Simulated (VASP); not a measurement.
A run of VASP 6.6.1 is set up as follows.

INCAR

```
SYSTEM = Ni
  PREC = Accurate
  ENCUT = 520
  EDIFF = 1E-6
  ISMEAR = 1
  SIGMA = 0.1
  LREAL = .FALSE.
  LASPH = .TRUE.
  NELM = 150
  ALGO = Normal
  ISIF = 2
  LWAVE = .FALSE.
  LCHARG = .FALSE.
  LDIPOL = .TRUE.
  IDIPOL = 3
  DIPOL = 0.5 0.5 0.500
  GGA = PS
  LVHAR = .TRUE.
  LVACPOTAV = .TRUE.
```

Contents of KPOINTS:

```
Automatic mesh
0
G
  16 16 1
  0 0 0
```

POSCAR

```
Ni
1.0
    2.4890158700      0.0000000000      0.0000000000
    1.2445079350      2.1555509740      0.0000000000
    0.0000000000      0.0000000000     28.1936376838
Ni
7
Direct
    0.0000000000      0.0000000000      0.2837519617
    0.3333333333      0.3333333333      0.3558346411
   -0.3333333333      0.6666666667      0.4279173206
    0.0000000000      0.0000000000      0.5000000000
    0.3333333333      0.3333333333      0.5720826794
   -0.3333333333      0.6666666667      0.6441653589
    0.0000000000      0.0000000000      0.7162480383
```

Potentials or basis: VASP PAW PBE potentials, release 64 (Ni).

The run is started by

```sh
$ cat potpaw_PBE.64/Ni/POTCAR > POTCAR
$ mpirun -np 1 vasp_std > vasp.out
```

Question: Predict the work function of the upper face.

Answer: 5.30 eV.

Question: Estimate the work function of the lower face.

Answer: 5.30 eV.

Question: What does it give for the band gap on the k mesh?

Answer: None (metal or under the smearing width).

Question: What does it give for the largest force?

Answer: 0.453 eV/Å.

Forces on the atoms (eV/Å):
```
Ni   0.000  0.000  0.453
Ni   0.000  0.000 -0.065
Ni   0.000  0.000  0.002
Ni   0.000  0.000  0.000
Ni   0.000  0.000 -0.002
Ni   0.000  0.000  0.065
Ni   0.000  0.000 -0.453
```

Caveat: the PAW data sets were made with another functional, which shifts forces and pressure a little; the run has no spin polarisation. Spin polarisation is off, so any magnetic state and its effect on volume and gap are missing.

Time and hardware: the VASP run behind this needed 6.9 min of wall time on one MPI rank of Intel Xeon 6975P-C (Granite Rapids). The host was shared with other jobs, which can slow a run.
